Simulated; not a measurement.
Computed with DFT PBE, scalar-relativistic, plane waves, PAW, and for the lanthanide a 4f-in-core norm-conserving potential. Settings: cutoffs of 660 to 770 eV as the potentials ask, Γ-centred meshes spaced at most about 0.3 Å⁻¹, and about 0.25 Å⁻¹ or finer for metals (2π included), Gaussian smearing. No spin polarisation in the final relaxations.

Each of these unrelaxed guesses is relaxed in cell and atoms within its symmetry. A guess keeps its type if space group and coordination stay and the shape of the cell changes little (axis ratios within about 15 %, angles within 6°); the volume may change.

1. PrB

Space group Fm-3m (No. 225). a = 5.011 Å, b = 5.011 Å, c = 5.011 Å, α = 90.00°, β = 90.00°, γ = 90.00°
```csv
atom,site,symmetry,x,y,z
Pr,4b,m-3m,0.5000,0.0000,0.0000
B,4a,m-3m,0.0000,0.0000,0.0000
```

2. Cs2NdSe

Space group P6_3/mmc (No. 194). a = 4.465 Å, b = 4.465 Å, c = 16.965 Å, α = 90.00°, β = 90.00°, γ = 120.00°
```csv
atom,site,symmetry,x,y,z
Cs,4f,3m.,0.3333,0.6667,0.0882
Nd,2a,-3m.,0.0000,0.0000,0.0000
Se,2c,-6m2,0.3333,0.6667,0.2500
```

3. K3ErC2

Space group P-3m1 (No. 164). a = 5.047 Å, b = 5.047 Å, c = 8.009 Å, α = 90.00°, β = 90.00°, γ = 120.00°
```tsv
atom	site	symmetry	x	y	z
K	2d	3m.	0.3333	0.6667	0.6480
K	1b	-3m.	0.0000	0.0000	0.5000
Er	1a	-3m.	0.0000	0.0000	0.0000
C	2d	3m.	0.3333	0.6667	0.2479
```

4. LiPrP3

Space group Pm-3m (No. 221). a = 4.689 Å, b = 4.689 Å, c = 4.689 Å, α = 90.00°, β = 90.00°, γ = 90.00°
| atom | site | symmetry | x | y | z |
| --- | --- | --- | --- | --- | --- |
| Li | 1a | m-3m | 0.0000 | 0.0000 | 0.0000 |
| Pr | 1b | m-3m | 0.5000 | 0.5000 | 0.5000 |
| P | 3c | 4/mm.m | 0.5000 | 0.0000 | 0.5000 |

Q: Which keep their type?

A: Guesses 1 and 4 keep their type. Symmetry leaves only the cell edge free in guess 1 and guess 4, so these can't change.

```json
{"guess": "1", "kept": "yes", "start group": "Fm-3m", "end group": "Fm-3m", "V start (Å³/atom)": "15.7", "V end": "22.2", "b/a and c/a, end over start": "1.00, 1.00", "nearest neighbours start": "B 6, Pr 6", "nearest neighbours end": "B 6, Pr 6"}
{"guess": "2", "kept": "no", "start group": "P6_3/mmc", "end group": "P6_3/mmc", "V start (Å³/atom)": "36.6", "V end": "50.9", "b/a and c/a, end over start": "1.00, 1.91", "nearest neighbours start": "Cs 4, Nd 6, Se 2", "nearest neighbours end": "Cs 1, Nd 6, Se 2"}
{"guess": "3", "kept": "no", "start group": "P-3m1", "end group": "P-3m1", "V start (Å³/atom)": "29.4", "V end": "32.4", "b/a and c/a, end over start": "1.00, 2.32", "nearest neighbours start": "C 4, Er 14, K 7/12", "nearest neighbours end": "C 3, Er 6, K 3/6"}
{"guess": "4", "kept": "yes", "start group": "Pm-3m", "end group": "Pm-3m", "V start (Å³/atom)": "20.6", "V end": "32.8", "b/a and c/a, end over start": "1.00, 1.00", "nearest neighbours start": "Li 12, P 2, Pr 6", "nearest neighbours end": "Li 12, P 2, Pr 6"}
```

Neighbours count within 15 % of an atom's shortest distance; end groups are read at 0.02 Å (0.05 Å in metals).

In LiPrP3 Pm-3m an odd number of valence electrons (the lanthanide is held trivalent, its 4f shell in the core) allows no gap without spin; another valence of the lanthanide, a larger cell or a magnetic state could open one. Cells relaxed within their symmetry can be saddle points.

The lanthanide is trivalent by construction, without f bands, f moments or other valences.

In counts of neighbours, a slash parts the counts of unlike sites.

Cost: 4 of the runs behind this (PBE cell relaxation; inputs of 2 to 8 atoms) needed 82 s to 16 min of wall time each, on one thread of Intel Xeon at 2.5 GHz (Skylake/Cascade Lake). Launch command: `dft run input.yaml --threads 1 --pin off --max-ram 2560MiB --backend cpu --events-out ev --progress --plain --runs-dir out`. The hosts were shared, so the times are rough. The program was a development build.
